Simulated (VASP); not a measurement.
# SiCl₂: screened Coulomb integrals of an active space by constrained RPA

SiCl₂, molecule in box, 3 atoms in the cell.

| Functional | Screened Coulomb integral, mean over all pairs of target states (eV) | Bare Coulomb integral, mean over all pairs (eV) | Screened exchange between different states, mean (eV) | Bare exchange between different states, mean (eV) | Time (s) |
|---|---|---|---|---|---|
| LDA | 6.16 | 8.92 | 0.56 | 0.93 | 66 |
| PBE | 6.20 | 8.94 | 0.57 | 0.94 | 60 |
| r2SCAN | 6.44 | 9.03 | 0.61 | 0.99 | 111 |
| PBE0 | 6.76 | 8.97 | 0.62 | 0.96 | 74 |
| HSE06 | 6.53 | 8.98 | 0.61 | 0.97 | 102 |

Limits: the molecule sits in a small periodic box, whose images bear on all the integrals, and no larger one was tried.

## Input of the first row

INCAR.step1:
```
ENCUT = 350 ; PREC = Accurate
ISMEAR = -1 ; SIGMA = 0.02
LASPH = T ; EDIFF = 1E-7
GGA = CA ; ALGO = Normal
NELM = 150 ; LWAVE = T
LCHARG = F
```

INCAR.step2, as INCAR.step1 but for:
```
- ALGO = Normal
- NELM = 150
+ ALGO = Exact
+ NELM = 1
+ NBANDS = 129
+ LOPTICS = T
```

INCAR.step3:
```
ENCUT = 350 ; PREC = Accurate
ISMEAR = -1 ; SIGMA = 0.02
LASPH = T ; GGA = CA
ALGO = CRPA ; NBANDS = 132
ENCUTGW = 90 ; PRECFOCK = Fast
LOCALIZED_BASIS = BLOCH ; LWAVE = F
LCHARG = F ; NCRPA_BANDS = 9 10
NTARGET_STATES = 9 10
```

KPOINTS:
```
k-points
0
Gamma
  1 1 1
```

POSCAR:
```
SiCl2
1.0
    6.2500000000      0.0000000000      0.0000000000
    0.0000000000      8.2000000000      0.0000000000
    0.0000000000      0.0000000000      5.7600000000
Cl Si
2 1
Direct
    0.5705120000      0.6949512300      0.5659722200
    0.5997120000      0.3050487700      0.5218750000
    0.4002880000      0.4980975500      0.4340277800
```

Commands (each step's output is kept before the next begins):
```
cat potpaw_LDA.64/Cl_GW/POTCAR potpaw_LDA.64/Si_GW/POTCAR > POTCAR
cp INCAR.step1 INCAR
mpirun -np 4 vasp_std > vasp.out
cp INCAR.step2 INCAR
mpirun -np 4 vasp_std > vasp.out
cp INCAR.step3 INCAR
mpirun -np 4 vasp_std > vasp.out
```

Changes of the last row against the first:
```
(all steps)
- GGA = CA
+ GGA = PE
+ LHFCALC = True
+ HFSCREEN = 0.2
- cat potpaw_LDA.64/Cl_GW/POTCAR potpaw_LDA.64/Si_GW/POTCAR > POTCAR
+ cat potpaw_PBE.64/Cl_GW/POTCAR potpaw_PBE.64/Si_GW/POTCAR > POTCAR
```

VASP 6.6.1 took 66 s on 4 cores (Intel Xeon Platinum 8488C (Sapphire Rapids)), a shared host.
